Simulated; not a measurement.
CuNi3: stable or not

The structure comes from a generated guess, relaxed at this level; another structure or a mixture of phases may lie lower.

All numbers below come from an electronic-structure code, DFT PBE, scalar-relativistic, plane waves, PAW. Settings of the last relaxation (4-atom cell): 420 eV, 24×24×6 k points, Gaussian smearing of 0.10 eV, collinear spin.

```cif
data_structure
_symmetry_space_group_name_H-M 'P 1'
_symmetry_Int_Tables_number 1
_cell_length_a 2.4964
_cell_length_b 2.4964
_cell_length_c 8.2635
_cell_angle_alpha 90.000
_cell_angle_beta 90.000
_cell_angle_gamma 120.000
_cell_volume 44.60
loop_
_atom_site_label
_atom_site_type_symbol
_atom_site_fract_x
_atom_site_fract_y
_atom_site_fract_z
_atom_site_occupancy
Cu1 Cu 0.66667 0.33333 0.00000 1
Ni1 Ni 0.33333 0.66667 0.74552 1
Ni2 Ni 0.33333 0.66667 0.25448 1
Ni3 Ni 0.66667 0.33333 0.50000 1
```

The zero of energy is the elements' standard structures at the same level; no fitted shifts are applied.

Problem. These tests were run: energy against the elements; phonons at Γ. What do they show?

Solution.

```json
{"test": "energy against the elements", "result": "+0.04 eV/atom"}
{"test": "phonons at Γ", "result": "lowest optical mode 85 cm⁻¹"}
```

It fails one test: energy against the elements. It may still be a metastable minimum.

For metals, differences of a few meV/atom aren't resolved. Another magnetic order may lie lower. The run for the phonons used a 24×24×6 k mesh and Gaussian smearing of 0.20 eV. The cell carries site moments Ni 0.5 (×2), 0.7 μB.

Wall times, where recorded: PBE single point (4 atoms), 24 s; PBE cell relaxation (2 runs, 4 atoms), 52 s to 3.9 min each; PBE phonon run, 39 min. They ran on 4 threads of Intel Xeon at 2.7 GHz. Launch command: `dft run input.yaml --threads 4 --pin off --max-ram 8192MiB --backend cpu --events-out ev --progress --plain --runs-dir out`. This isn't a like-for-like benchmark. The hosts were shared, and the program was a development build.
